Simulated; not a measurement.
**Ge3N4 under strain — ⁷³Ge NMR of the central transition**

Cell: a COD entry, relaxed with PBE at fixed cell and then changed (z compressed by 1 %, ions relaxed).

```
CELL_PARAMETERS angstrom
-3.43260 3.43260 3.39827
3.43260 -3.43260 3.39827
3.43260 3.43260 -3.39827
ATOMIC_POSITIONS crystal
Ge 0.25000 0.12409 0.87409
Ge 0.87591 0.25000 0.12591
Ge 0.75000 0.37591 0.62591
Ge 0.62409 0.75000 0.37409
Ge 0.12500 0.87500 0.25000
Ge 0.37500 0.62500 0.75000
N 0.55076 0.55038 0.55099
N 0.44962 0.50061 0.00038
N 0.49939 0.99977 0.94901
N 0.00023 0.44924 0.49962
N 0.94924 0.50023 0.99962
N 0.05038 0.05076 0.05099
N 0.00061 0.94962 0.50038
N 0.49977 0.99939 0.44901
```

Atoms are numbered from 1 in the order listed; like atoms form one site, named after its first atom.

Method: Kohn–Sham DFT, PBE, plane waves and PAW, scalar-relativistic, 420 eV cutoff, Γ-centred 6×6×6 k-points, Fermi–Dirac smearing 0.02 eV.

⁷³Ge has I = 9/2 and Q = -196.0 mb (Pyykkö 2018); at 18.8 T its Larmor frequency is ν₀ = 28.0 MHz. Only the quadrupole interaction is simulated: positions count from each site's isotropic chemical shift, and J coupling is left out, as are shift anisotropy and dipolar coupling, which fast spinning averages.

**Question.** Give C_Q, η, the quadrupolar product P_Q = |C_Q|(1 + η²/3)^½, the second-order isotropic shift and the breadth of the pattern (fast magic-angle spinning) for each Ge site.

**Answer.** 

| site | first shell | C_Q (MHz) | η | P_Q (MHz) | δ_QIS (ppm) | breadth (kHz) |
| --- | --- | --- | --- | --- | --- | --- |
| Ge1 | 4 N at 1.86 Å | -1.58 | 0.32 | 1.60 | -4.55 | 0.293 |
| Ge5 | 4 N at 1.86 Å | -4.18 | 0.00 | 4.18 | -31.0 | 1.86 |

δ_QIS = −(ν_Q²/30ν₀²)[I(I+1) − 3/4](1 + η²/3) × 10⁶ ppm with ν_Q = 3|C_Q|/[2I(2I−1)]; it falls as 1/B₀² in ppm, and the breadth as 1/B₀ in kHz.

An axis of threefold or higher order runs through Ge5, so V_zz lies along it and η is zero.

The relaxation (4 steps) took 34 s of wall time (2.2 min of CPU time) and 0.83 GiB at its peak, on 4 threads of Arm Neoverse V1 (aarch64; 8 cores open to the job, memory cap 8.0 GiB, no GPU), a shared host with a load of 0.6 a core.
